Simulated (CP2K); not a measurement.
Crystal: HfC.

```
Hf C
1.0
     3.40577    0.00000    0.00000
    -1.40173    3.10394    0.00000
     0.25620   -2.36433    2.43794
Hf C
1 1
Direct
  0.98471 0.98471 0.00000
  0.67945 0.17945 0.50000
```

The cell was built by a generator and needn't be a form met in nature.

Base run:

```yaml
Program: CP2K 2026.2
Functional: PBE
Dispersion: D4
Potentials_or_basis: POTENTIAL_UZH Hf GTH-PBE-q12, C GTH-PBE-q4; TZVP-MOLOPT-PBE-GTH basis
Density_cutoff: 6123 eV
k_mesh: 12 × 12 × 12
Occupations: fermi-dirac, width 0.05 eV
Spin: no spin polarisation
```

Its results: band gap on the k mesh 0.42 eV, indirect (least direct gap 0.90 eV); pressure 63.6 GPa; largest force 10.733 eV/Å.

Q: The run is repeated on the same cell with these changes: dispersion from D4 to D3(BJ)+ATM. What comes out?

A: Band gap on the k mesh 0.42 eV, indirect (least direct gap 0.90 eV); pressure 60.0 GPa; largest force 11.120 eV/Å.

Caveats: the pressure on the cell as given is tens of GPa; spin-orbit coupling is left out, which moves the levels of the heavy elements; the basis of atomic orbitals isn't converged, which shifts pressures, moduli and gaps; forces of over 1 eV/Å show positions far from the minimum, so gaps and moduli don't describe the material at rest.

A k mesh can miss the band edges.

Run times: of two timed runs behind this (inputs of 2 atoms), the shorter needed 2.4 min of wall time and the longer 2.9 min, on one thread of Arm Neoverse V2. Of these: PBE+D4 single point, 2.4 min. Launch command: `OMP_NUM_THREADS=1 cp2k.psmp -i hfc_scf.inp -o hfc_scf.out`. The hosts were shared, so the times are rough.
